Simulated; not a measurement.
Guessed and relaxed cells of BC7

The guess for BC7 was proposed by analogy with related compounds (P6/mmm, No. 191). Its size is a guess.

start.cif

```cif
data_structure
_symmetry_space_group_name_H-M 'P 1'
_symmetry_Int_Tables_number 1
_cell_length_a 5.2323
_cell_length_b 5.2323
_cell_length_c 7.0454
_cell_angle_alpha 90.000
_cell_angle_beta 90.000
_cell_angle_gamma 120.000
_cell_volume 167.04
loop_
_atom_site_label
_atom_site_type_symbol
_atom_site_fract_x
_atom_site_fract_y
_atom_site_fract_z
_atom_site_occupancy
B1 B 0.33333 0.66667 0.00000 1
B2 B 0.66667 0.33333 0.00000 1
C1 C 0.83334 0.16667 0.50000 1
C2 C 0.66667 0.83334 0.50000 1
C3 C 0.33333 0.66667 0.50000 1
C4 C 0.83334 0.66667 0.50000 1
C5 C 0.16667 0.83334 0.50000 1
C6 C 0.66667 0.33333 0.50000 1
C7 C 0.33333 0.16667 0.50000 1
C8 C 0.16667 0.33333 0.50000 1
C9 C 0.83500 0.67000 0.00000 1
C10 C 0.67000 0.83500 0.00000 1
C11 C 0.83500 0.16500 0.00000 1
C12 C 0.16500 0.33000 0.00000 1
C13 C 0.33000 0.16500 0.00000 1
C14 C 0.16500 0.83500 0.00000 1
```

Level of theory: DFT PBE, scalar-relativistic, plane waves, PAW. Cutoff 420 eV, Gaussian smearing, Γ-centred meshes. Cell and atoms relax first on a coarse mesh, the cell is then made exact in the group found at 0.06 to 0.08 Å, and last on a converged mesh; the steps can't lower the symmetry of their start. No spin polarisation.

end.cif

```cif
data_structure
_symmetry_space_group_name_H-M 'P 1'
_symmetry_Int_Tables_number 1
_cell_length_a 5.0465
_cell_length_b 5.0465
_cell_length_c 8.6307
_cell_angle_alpha 90.000
_cell_angle_beta 90.000
_cell_angle_gamma 120.000
_cell_volume 190.35
loop_
_atom_site_label
_atom_site_type_symbol
_atom_site_fract_x
_atom_site_fract_y
_atom_site_fract_z
_atom_site_occupancy
B1 B 0.33333 0.66667 0.00000 1
B2 B 0.66667 0.33333 0.00000 1
C1 C 0.83335 0.16665 0.50000 1
C2 C 0.66671 0.83335 0.50000 1
C3 C 0.33333 0.66667 0.50000 1
C4 C 0.83335 0.66671 0.50000 1
C5 C 0.16665 0.83335 0.50000 1
C6 C 0.66667 0.33333 0.50000 1
C7 C 0.33329 0.16665 0.50000 1
C8 C 0.16665 0.33329 0.50000 1
C9 C 0.84045 0.68089 0.00000 1
C10 C 0.68089 0.84045 0.00000 1
C11 C 0.84045 0.15955 0.00000 1
C12 C 0.15955 0.31911 0.00000 1
C13 C 0.31911 0.15955 0.00000 1
C14 C 0.15955 0.84045 0.00000 1
```

The symmetry stays P6/mmm (No. 191). The volume per atom grows by 14.0 %, from 10.4 to 11.9 Å³. The shortest distance goes from 1.50 Å (C–C) to 1.39 Å (C–C). The ratio c/a of the conventional cell changes by a factor of 1.27.

For BC7, the volume per atom is 11.9 Å³, the density is 1.7 g/cm³ and the energy over the elements is +0.13 eV/atom. The gap on the 6×6×4 mesh of the 16-atom cell is 0 eV (the bands overlap slightly).

Energies over the elements count from the elements' standard structures at the same level, with no fitted energy shifts. The separate elements lie lower, so it is unstable against them.

The last run used Gaussian smearing of 0.10 eV. No dispersion correction is applied, so the spacing and binding between layers, chains or molecules are poorly described. The zero gap may come from the functional, which often closes small gaps, or the cell may be a true semimetal. The reference form of C is held partly by dispersion forces, which this level lacks. A later test with randomly moved atoms came back to the same energy, though modes that don't fit the test's cell weren't probed.

Wall-clock times with 16 atoms in the input, where recorded: PBE single point (2 runs), 22 s each; PBE cell relaxation (3 runs), 19 s to 3 min each. They ran on one thread of Arm Neoverse V2. Launch command: `dft run input.yaml --threads 1 --pin off --max-ram 2560MiB --backend cpu --events-out ev --progress --plain --runs-dir out`. Each time covers all that its run computed. The hosts were shared, and the program was a development build.
